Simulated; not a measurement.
# La on Au(111): change of the work function, part 2 of 5

Wanted: Δφ(θ) for La/Au(111), starting from the fcc site.

Plane-wave DFT, PBE, built-in PAW.

So far, work function, upper face (eV): step 2 (the clean slab) 5.16.

## Step 3: The covered slab, k-mesh 4×4×1, coverage 0.111 ML

System of this step: La/Au(111). The cell holds 37 atoms: 36 Au and 1 La. Its edges and angles: a = 8.655 Å, b = 8.655 Å, c = 28.485 Å, α = 90.0°, β = 90.0°, γ = 60.0°. Vacuum lies along c.

The clean slab as it ended is repeated in the plane and the adsorbate is set on one face; the cell's size fixes the coverage, and the k-mesh shrinks with it to keep the sampling density about even. Adsorbate and upper layers relax, since the dipole depends on the height.

input.yaml

```yaml
crystal:
  lattice:
    - [8.6549870016, 0.0, 0.0]
    - [4.3274935008, 7.4954386128, 0.0]
    - [0.0, 0.0, 28.4852700744]
  atoms:
    - { symbol: Au, position: [0.0, 0.0, 0.3159527706] }
    - { symbol: Au, position: [0.1111111111, 0.1111111111, 0.3986477597] }
    - { symbol: Au, position: [0.2222222222, 0.2222222222, 0.4842009458] }
    - { symbol: Au, position: [0.0, 0.0, 0.571947868] }
    - { symbol: Au, position: [0.0, 0.3333333333, 0.3159527706] }
    - { symbol: Au, position: [0.1111111111, 0.4444444444, 0.3986477597] }
    - { symbol: Au, position: [0.2222222222, 0.5555555556, 0.4842009458] }
    - { symbol: Au, position: [0.0, 0.3333333333, 0.571947868] }
    - { symbol: Au, position: [0.0, 0.6666666667, 0.3159527706] }
    - { symbol: Au, position: [0.1111111111, 0.7777777778, 0.3986477597] }
    - { symbol: Au, position: [0.2222222222, 0.8888888889, 0.4842009458] }
    - { symbol: Au, position: [0.0, 0.6666666667, 0.571947868] }
    - { symbol: Au, position: [0.3333333333, 0.0, 0.3159527706] }
    - { symbol: Au, position: [0.4444444444, 0.1111111111, 0.3986477597] }
    - { symbol: Au, position: [0.5555555556, 0.2222222222, 0.4842009458] }
    - { symbol: Au, position: [0.3333333333, 0.0, 0.571947868] }
    - { symbol: Au, position: [0.3333333333, 0.3333333333, 0.3159527706] }
    - { symbol: Au, position: [0.4444444444, 0.4444444444, 0.3986477597] }
    - { symbol: Au, position: [0.5555555556, 0.5555555556, 0.4842009458] }
    - { symbol: Au, position: [0.3333333333, 0.3333333333, 0.571947868] }
    - { symbol: Au, position: [0.3333333333, 0.6666666667, 0.3159527706] }
    - { symbol: Au, position: [0.4444444444, 0.7777777778, 0.3986477597] }
    - { symbol: Au, position: [0.5555555556, 0.8888888889, 0.4842009458] }
    - { symbol: Au, position: [0.3333333333, 0.6666666667, 0.571947868] }
    - { symbol: Au, position: [0.6666666667, 0.0, 0.3159527706] }
    - { symbol: Au, position: [0.7777777778, 0.1111111111, 0.3986477597] }
    - { symbol: Au, position: [0.8888888889, 0.2222222222, 0.4842009458] }
    - { symbol: Au, position: [0.6666666667, 0.0, 0.571947868] }
    - { symbol: Au, position: [0.6666666667, 0.3333333333, 0.3159527706] }
    - { symbol: Au, position: [0.7777777778, 0.4444444444, 0.3986477597] }
    - { symbol: Au, position: [0.8888888889, 0.5555555556, 0.4842009458] }
    - { symbol: Au, position: [0.6666666667, 0.3333333333, 0.571947868] }
    - { symbol: Au, position: [0.6666666667, 0.6666666667, 0.3159527706] }
    - { symbol: Au, position: [0.7777777778, 0.7777777778, 0.3986477597] }
    - { symbol: Au, position: [0.8888888889, 0.8888888889, 0.4842009458] }
    - { symbol: Au, position: [0.6666666667, 0.6666666667, 0.571947868] }
    - { symbol: La, position: [0.1111111111, 0.1111111111, 0.6840472294] }
kpoints:
  mp_grid: { grid: [4, 4, 1] }
hamiltonian:
  xc: pbe
scf:
  occupations: { method: fermi_dirac, width: 0.1 }
  convergence: { dr2_threshold: 1.0e-08 }
efield:
  axis: 3
  dipole_correction: true
  ramp_position: 0.97
  ramp_width: 0.06
relax:
  f_tol: 0.02
  max_steps: 60
  constraints:
    - { sites: [0, 1, 4, 5, 8, 9, 12, 13, 16, 17, 20, 21, 24, 25, 28, 29, 32, 33] }
output:
  bader: true
  write_potential: true
  write_density: true
  volumetric_format: npy
```

Launch:

```console
$ dft run input.yaml --threads 8 --pin off --max-ram 12288MiB --backend cpu --events-out ev --progress --plain --runs-dir out
```

Numbers of over 12 decimals in the logs are rounded to 6 here.

What it wrote:

```text
[...]
Crystal: 37 atoms, lattice volume = 1847.923 Å³
Basis set: ecut = 420 eV, 36089 PW (Γ), exchange–correlation on 120×120×384 points (8 copies of the dense FFT grid, shifted against one another)
Bands: 417, of which v1, the nominal top of the filled ones, is band 348 counted from 1 (347 counted from 0)
Symmetry: 6 space group operations
[...]
k-points: 4 of 16 (time reversal used)
[...]
SCF iter   1: F=—  HF=-479619.835924 eV  |F-HF|=—  |Δ(HF+E_count)|=         —  Δρ=3.99e-2  dr2=1.22e2  ethr=1.77e-3  p=0.914 e·Å  D=8.95e-2 V/Å  ΔV_dip=-2.55 eV  dr2_dipole=2.73e1  V_vac-E_F(+/−)=2.33/4.88 eV  ⟨swp⟩=14.5  Hψ=7839  notcnv=0  defer=129
[...]
SCF iter  16: F=-479618.892868 eV  HF=-479618.892868 eV  |F-HF|=5.12e-9  |Δ(HF+E_count)|=   4.02e-9  Δρ=2.57e-7  dr2=6.27e-9  ethr=1.44e-12  p=0.918 e·Å  D=8.99e-2 V/Å  ΔV_dip=-2.56 eV  dr2_dipole=1.19e-9  V_vac-E_F(+/−)=2.59/5.15 eV  ⟨swp⟩=10.0  Hψ=9744  notcnv=0
SCF 1 converged in 16 iterations: F = -479618.892868 eV  dr2 = 6.27e-9
[...]
relax step   1: F+E_penalty+E_count = -479618.89286826 eV  Δ(F+E_penalty+E_count) = +0.000e0 eV  max|allowed force component| = 2.515e0 eV/Å  Δτ_max = 0.0000 Å  (16 SCF iters, accepted)
[...]
SCF iter  12: F=-479619.500274 eV  HF=-479619.500274 eV  |F-HF|=7.57e-10  |Δ(HF+E_count)|=   8.85e-9  Δρ=2.58e-7  dr2=3.07e-9  ethr=1.44e-12  p=0.966 e·Å  D=9.46e-2 V/Å  ΔV_dip=-2.70 eV  dr2_dipole=7.06e-11  V_vac-E_F(+/−)=2.46/5.15 eV  ⟨swp⟩=10.8  Hψ=11170  notcnv=0
SCF 2 converged in 12 iterations: F = -479619.500274 eV  dr2 = 3.07e-9
relax step   2: F+E_penalty+E_count = -479619.50027415 eV  Δ(F+E_penalty+E_count) = -6.074e-1 eV  max|allowed force component| = 2.685e0 eV/Å  Δτ_max = 0.1958 Å  (12 SCF iters, accepted)
SCF iter   1: F=—  HF=-479620.100318 eV  |F-HF|=—  |Δ(HF+E_count)|=         —  Δρ=1.92e-3  dr2=1.63e-1  ethr=2.05e-4  p=0.966 e·Å  D=9.46e-2 V/Å  ΔV_dip=-2.70 eV  dr2_dipole=5.96e-2  V_vac-E_F(+/−)=2.46/5.15 eV  ⟨swp⟩=6.0  Hψ=3259  notcnv=0  defer=129
[...]
SCF iter  12: F=-479620.089853 eV  HF=-479620.089853 eV  |F-HF|=1.40e-9  |Δ(HF+E_count)|=   2.62e-9  Δρ=1.33e-7  dr2=8.84e-10  ethr=1.44e-12  p=1.011 e·Å  D=9.90e-2 V/Å  ΔV_dip=-2.82 eV  dr2_dipole=7.72e-13  V_vac-E_F(+/−)=2.34/5.16 eV  ⟨swp⟩=9.2  Hψ=9998  notcnv=0
SCF 3 converged in 12 iterations: F = -479620.089853 eV  dr2 = 8.84e-10
relax step   3: F+E_penalty+E_count = -479620.08985280 eV  Δ(F+E_penalty+E_count) = -5.896e-1 eV  max|allowed force component| = 2.561e0 eV/Å  Δτ_max = 0.1949 Å  (12 SCF iters, accepted)
[...]
relax step   4: F+E_penalty+E_count = -479620.61163482 eV  Δ(F+E_penalty+E_count) = -5.218e-1 eV  max|allowed force component| = 1.866e0 eV/Å  Δτ_max = 0.1983 Å  (11 SCF iters, accepted)
[...]
relax step   5: F+E_penalty+E_count = -479620.90280933 eV  Δ(F+E_penalty+E_count) = -2.912e-1 eV  max|allowed force component| = 6.166e-1 eV/Å  Δτ_max = 0.1950 Å  (10 SCF iters, accepted)
[...]
relax step   6: F+E_penalty+E_count = -479621.01020079 eV  Δ(F+E_penalty+E_count) = -1.074e-1 eV  max|allowed force component| = 2.273e-1 eV/Å  Δτ_max = 0.2000 Å  (10 SCF iters, accepted)
[...]
relax step   7: F+E_penalty+E_count = -479621.04512704 eV  Δ(F+E_penalty+E_count) = -3.493e-2 eV  max|allowed force component| = 2.286e-1 eV/Å  Δτ_max = 0.0948 Å  (10 SCF iters, accepted)
[...]
relax step   8: F+E_penalty+E_count = -479621.05121844 eV  Δ(F+E_penalty+E_count) = -6.091e-3 eV  max|allowed force component| = 2.059e-2 eV/Å  Δτ_max = 0.0483 Å  (9 SCF iters, accepted)
SCF iter   1: F=—  HF=-479621.048660 eV  |F-HF|=—  |Δ(HF+E_count)|=         —  Δρ=1.78e-4  dr2=5.96e-4  ethr=4.86e-7  p=0.988 e·Å  D=9.67e-2 V/Å  ΔV_dip=-2.75 eV  dr2_dipole=9.34e-6  V_vac-E_F(+/−)=2.40/5.16 eV  ⟨swp⟩=5.0  Hψ=3330  notcnv=0  defer=146
[...]
SCF iter   7: F=-479621.051448 eV  HF=-479621.051448 eV  |F-HF|=6.29e-9  |Δ(HF+E_count)|=   1.72e-8  Δρ=2.98e-7  dr2=5.47e-9  ethr=1.44e-12  p=0.986 e·Å  D=9.66e-2 V/Å  ΔV_dip=-2.75 eV  dr2_dipole=1.69e-9  V_vac-E_F(+/−)=2.40/5.16 eV  ⟨swp⟩=10.0  Hψ=11379  notcnv=0
SCF 9 converged in 7 iterations: F = -479621.051448 eV  dr2 = 5.47e-9
relax step   9: F+E_penalty+E_count = -479621.05144838 eV  Δ(F+E_penalty+E_count) = -2.299e-4 eV  max|allowed force component| = 1.294e-3 eV/Å  Δτ_max = 0.0054 Å  (7 SCF iters, accepted)
NSCF: frozen V_eff on 4 k-points
the search or the solves at the SCF's close may have found levels that the self-consistency loop had missed (the run counts none). By its estimate they hold under 1e-12 electrons; where the run keeps them, the occupations were computed again with them
[...]
SCF converged after 7 iterations
Free energy (F): -479621.051448 eV
[...]
Internal energy: -479620.422700 eV  (E = F + TS)
E sigma→0 (E₀):  -479620.737074 eV
Entropy (-TS):   -0.628748 eV (-16.993 meV/atom)
Fermi energy:    4.641667 eV
Dipole field:    D = 0.096575 V/Å  (p = 0.986252 e·Å, saw-weighted, corrected)
Work function:   Φ+ = 2.4038 eV   Φ− = 5.1548 eV
[...]
--- Forces (eV/Å), atoms counted from 1 ---
  atom   1  Au     0.01988146     0.01147857    -0.52969765
  atom   2  Au     0.00000000    -0.00000000     0.44717938
  atom   3  Au     0.00101196     0.00058425     0.00023775
  atom   4  Au    -0.00096903    -0.00055947    -0.00062383
  atom   5  Au    -0.00000000    -0.02295713    -0.52969765
  atom   6  Au     0.06311836    -0.00554126     0.52302672
  atom   7  Au    -0.00070587     0.00040753     0.00095273
  atom   8  Au    -0.00000000     0.00111894    -0.00062383
  atom   9  Au    -0.02450634     0.01414874    -0.49419082
  atom  10  Au     0.03635805    -0.05189147     0.52302672
  atom  11  Au     0.00000000    -0.00116851     0.00023775
  atom  12  Au     0.00023532    -0.00013586     0.00003252
  atom  13  Au    -0.01988146     0.01147857    -0.52969765
  atom  14  Au     0.02676031     0.05743273     0.52302672
  atom  15  Au     0.00000000    -0.00081507     0.00095273
  atom  16  Au     0.00096903    -0.00055947    -0.00062383
  atom  17  Au    -0.00744591    -0.00429890    -0.49426228
  atom  18  Au     0.00000000     0.00000000     0.63667620
  atom  19  Au     0.00070587     0.00040753     0.00095273
  atom  20  Au     0.00112100     0.00064721    -0.00028727
  atom  21  Au    -0.00000000     0.00859779    -0.49426228
  atom  22  Au    -0.03635805    -0.05189147     0.52302672
  atom  23  Au    -0.00044778     0.00025852     0.00061491
  atom  24  Au    -0.00000000    -0.00129442    -0.00028727
  atom  25  Au    -0.00000000    -0.02829748    -0.49419082
  atom  26  Au    -0.02676031     0.05743273     0.52302672
  atom  27  Au    -0.00101196     0.00058425     0.00023775
  atom  28  Au    -0.00000000     0.00027172     0.00003252
  atom  29  Au     0.00744591    -0.00429890    -0.49426228
  atom  30  Au    -0.06311836    -0.00554126     0.52302672
  atom  31  Au    -0.00000000    -0.00051705     0.00061491
  atom  32  Au    -0.00112100     0.00064721    -0.00028727
  atom  33  Au     0.02450634     0.01414874    -0.49419082
  atom  34  Au     0.00000000     0.00000000     0.32858817
  atom  35  Au     0.00044778     0.00025852     0.00061491
  atom  36  Au    -0.00023532    -0.00013586     0.00003252
  atom  37  La    -0.00000000    -0.00000000     0.00105337
  max |Σ_I F_I| component: 1.44e-5 eV/Å
--- Band table (eV) ---
  k-point 0: bands = [... 344 lower, 3.4740, 3.4740, 3.7019, 3.7019, 3.7046, 3.7481, 4.3572, 5.2801, ... 65 higher]
  k-point 1: bands = [... 344 lower, 3.4832, 3.5346, 3.7225, 4.4414, 4.4466, 4.7683, 4.8450, 4.9693, ... 65 higher]
  k-point 2: bands = [... 344 lower, 4.6201, 4.6473, 4.6649, 4.9141, 4.9463, 5.0020, 5.0461, 5.1915, ... 65 higher]
  k-point 3: bands = [... 344 lower, 4.5457, 4.6072, 4.6332, 4.6581, 4.6601, 4.9838, 5.0229, 5.1428, ... 65 higher]
--- Relaxed structure (9 steps of the walk, 9 accepted, 0 SCFs on fresh bases) ---
  F+E_penalty+E_count = -479621.05144838 eV   max|allowed force component| = 1.294e-3 eV/Å
  atoms:
    - { symbol: Au, position: [1.1111113280699718e-11, 1.111111328069972e-11, 0.315953] }
    - { symbol: Au, position: [0.111111, 0.111111, 0.3986477597] }
    - { symbol: Au, position: [0.222738, 0.222738, 0.484426] }
    - { symbol: Au, position: [-0.00752561, -0.00752561, 0.570671] }
    - { symbol: Au, position: [1.1111084274872951e-11, 0.333333, 0.315953] }
    - { symbol: Au, position: [0.111111, 0.444444, 0.3986477597] }
    - { symbol: Au, position: [0.223405, 0.554964, 0.486546] }
    - { symbol: Au, position: [-0.00752561, 0.348385, 0.570671] }
    - { symbol: Au, position: [-2.2222224060897133e-11, 0.666667, 0.315953] }
    - { symbol: Au, position: [0.111111, 0.777778, 0.3986477597] }
    - { symbol: Au, position: [0.222738, 0.887857, 0.484426] }
    - { symbol: Au, position: [0.00102752, 0.666153, 0.576939] }
    - { symbol: Au, position: [0.333333, 1.111111328069972e-11, 0.315953] }
    - { symbol: Au, position: [0.444444, 0.111111, 0.3986477597] }
    - { symbol: Au, position: [0.554964, 0.223405, 0.486546] }
    - { symbol: Au, position: [0.348385, -0.00752561, 0.570671] }
    - { symbol: Au, position: [0.333333, 0.333333, 0.315953] }
    - { symbol: Au, position: [0.444444, 0.444444, 0.3986477597] }
    - { symbol: Au, position: [0.554964, 0.554964, 0.486546] }
    - { symbol: Au, position: [0.333215, 0.333215, 0.579169] }
    - { symbol: Au, position: [0.333333, 0.666667, 0.315953] }
    - { symbol: Au, position: [0.444444, 0.777778, 0.3986477597] }
    - { symbol: Au, position: [0.557925, 0.887704, 0.483709] }
    - { symbol: Au, position: [0.333215, 0.666902, 0.579169] }
    - { symbol: Au, position: [0.666667, -2.2222204306928896e-11, 0.315953] }
    - { symbol: Au, position: [0.777778, 0.111111, 0.3986477597] }
    - { symbol: Au, position: [0.887857, 0.222738, 0.484426] }
    - { symbol: Au, position: [0.666153, 0.00102752, 0.576939] }
    - { symbol: Au, position: [0.666667, 0.333333, 0.315953] }
    - { symbol: Au, position: [0.777778, 0.444444, 0.3986477597] }
    - { symbol: Au, position: [0.887704, 0.557925, 0.483709] }
    - { symbol: Au, position: [0.666902, 0.333215, 0.579169] }
    - { symbol: Au, position: [0.666667, 0.666667, 0.315953] }
    - { symbol: Au, position: [0.777778, 0.777778, 0.3986477597] }
    - { symbol: Au, position: [0.887704, 0.887704, 0.483709] }
    - { symbol: Au, position: [0.666153, 0.666153, 0.576939] }
    - { symbol: La, position: [0.111111, 0.111111, 0.646871] }
--- Bader charges: 37 sites ---
  site symbol  charge [e]  shift [e]
     0     Au     -0.0243     0.0000
     1     Au      0.0319     0.0000
     2     Au     -0.0148     0.0000
     3     Au     -0.2898     0.0000
     4     Au     -0.0243     0.0000
     5     Au      0.0360     0.0000
     6     Au      0.0037     0.0000
     7     Au     -0.2898     0.0000
     8     Au     -0.0277     0.0000
     9     Au      0.0360     0.0000
    10     Au     -0.0148     0.0000
    11     Au     -0.0696     0.0000
    12     Au     -0.0243     0.0000
    13     Au      0.0360     0.0000
    14     Au      0.0037     0.0000
    15     Au     -0.2898     0.0000
    16     Au     -0.0243     0.0000
    17     Au      0.0370     0.0000
    18     Au      0.0037     0.0000
    19     Au     -0.1282     0.0000
    20     Au     -0.0243     0.0000
    21     Au      0.0360     0.0000
    22     Au     -0.0185     0.0000
    23     Au     -0.1282     0.0000
    24     Au     -0.0277     0.0000
    25     Au      0.0360     0.0000
    26     Au     -0.0148     0.0000
    27     Au     -0.0697     0.0000
    28     Au     -0.0243     0.0000
    29     Au      0.0360     0.0000
    30     Au     -0.0186     0.0000
    31     Au     -0.1282     0.0000
    32     Au     -0.0277     0.0000
    33     Au      0.0214     0.0000
    34     Au     -0.0186     0.0000
    35     Au     -0.0697     0.0000
    36     La      1.4745     0.0000
  estimated error of the sums over rays = 2.8e-4 e
```

It took 13 min on 8 threads of Arm Neoverse V1, shared host; peak memory 7.7 GiB; 1.7 h of CPU time.

Relaxation path:

```
step  energy less that of the first step (eV)  largest force component (eV/Å)
   1                                   0.0000                          2.5153
   2                                  -0.6074                          2.6853
   3                                  -1.1970                          2.5608
   4                                  -1.7188                          1.8656
   5                                  -2.0099                          0.6166
   6                                  -2.1173                          0.2273
   7                                  -2.1523                          0.2286
   8                                  -2.1583                          0.0206
   9                                  -2.1586                          0.0013
```

Forces are held to the 6 operations that the run works with; a distortion that breaks them can't arise in this run.

The atoms that moved most (Å):

```
atom      dx      dy      dz  length
La37   0.000   0.000  -1.059   1.059
Au20  -0.002  -0.001   0.206   0.206
Au32   0.002  -0.001   0.206   0.206
Au24   0.000   0.002   0.206   0.206
Au36  -0.007  -0.004   0.142   0.142
Au12   0.007  -0.004   0.142   0.142
Au28   0.000   0.008   0.142   0.142
 Au4  -0.098  -0.056  -0.036   0.119
```

Final coordinates:

```xyz
37
Lattice="8.6550 0.0000 0.0000 4.3275 7.4954 0.0000 0.0000 0.0000 28.4853" Properties=species:S:1:pos:R:3
Au    0.0000    0.0000    9.0000
Au    1.4425    0.8328   11.3556
Au    2.8917    1.6695   13.7990
Au   -0.0977   -0.0564   16.2557
Au    1.4425    2.4985    9.0000
Au    2.8850    3.3313   11.3556
Au    4.3352    4.1597   13.8594
Au    1.4425    2.6113   16.2557
Au    2.8850    4.9970    9.0000
Au    4.3275    5.8298   11.3556
Au    5.7700    6.6549   13.7990
Au    2.8917    4.9931   16.4343
Au    2.8850    0.0000    9.0000
Au    4.3275    0.8328   11.3556
Au    5.7700    1.6745   13.8594
Au    2.9827   -0.0564   16.2557
Au    4.3275    2.4985    9.0000
Au    5.7700    3.3313   11.3556
Au    7.2048    4.1597   13.8594
Au    4.3260    2.4976   16.4978
Au    5.7700    4.9970    9.0000
Au    7.2125    5.8298   11.3556
Au    8.6704    6.6537   13.7786
Au    5.7700    4.9987   16.4978
Au    5.7700    0.0000    9.0000
Au    7.2125    0.8328   11.3556
Au    8.6483    1.6695   13.7990
Au    5.7700    0.0077   16.4343
Au    7.2125    2.4985    9.0000
Au    8.6550    3.3313   11.3556
Au   10.0975    4.1819   13.7786
Au    7.2140    2.4976   16.4978
Au    8.6550    4.9970    9.0000
Au   10.0975    5.8298   11.3556
Au   11.5246    6.6537   13.7786
Au    8.6483    4.9931   16.4343
La    1.4425    0.8328   18.4263
```

This step gave:

```
energy at zero smearing        : -479620.7371 eV
work function, upper face      : 2.404 eV
work function, lower face      : 5.155 eV
dipole along the normal        : 0.9863 e·Å
step between the vacuum levels : -2.751 eV
```

Running mean over 2.356 Å of the planar mean; the ramp of the sawtooth is left out. Table of electron's electrostatic potential energy less the Fermi level by z:

```
z (Å)  electron's electrostatic potential energy less the Fermi level (eV)
    4                                                                 5.15
    5                                                                 5.15
    6                                                                 5.09
    7                                                                 4.09
    8                                                                -3.40
    9                                                                -8.23
   10                                                                -8.60
   11                                                                -8.69
   12                                                                -8.13
   13                                                                -7.89
   14                                                                -8.33
   15                                                                -6.60
   16                                                                -7.99
   17                                                                -7.40
   18                                                               -0.919
   19                                                                 1.22
   20                                                                 1.92
   21                                                                 2.34
   22                                                                 2.39
   23                                                                 2.40
   24                                                                 2.40
   25                                                                 2.40
```

The relaxation took 9 steps and lowered the energy by 2.2 eV; the largest force on the free atoms ends at 0.0013 eV/Å.

The covered face has 2.40 eV, -2.76 eV against the clean one; the bare back face has moved by +0.07 eV, a measure of how thin the slab is.

(Continued in part 3 of 5.)

[Logs are printed without paths, hosts, clocks, repeated set-up lines and the standing remarks that a program may print on its own settings, such as how far it seeks lower states.]

[Hosts, paths, dates, database ids (printed as entryN), source tags and the programs' standing remarks are cut or masked in the printed files.]

[Maps of the electrostatic potential energy from the program leave out the sawtooth potential of an applied field or a dipole correction, so their vacuum need not be flat; planar profiles and work functions include it.]
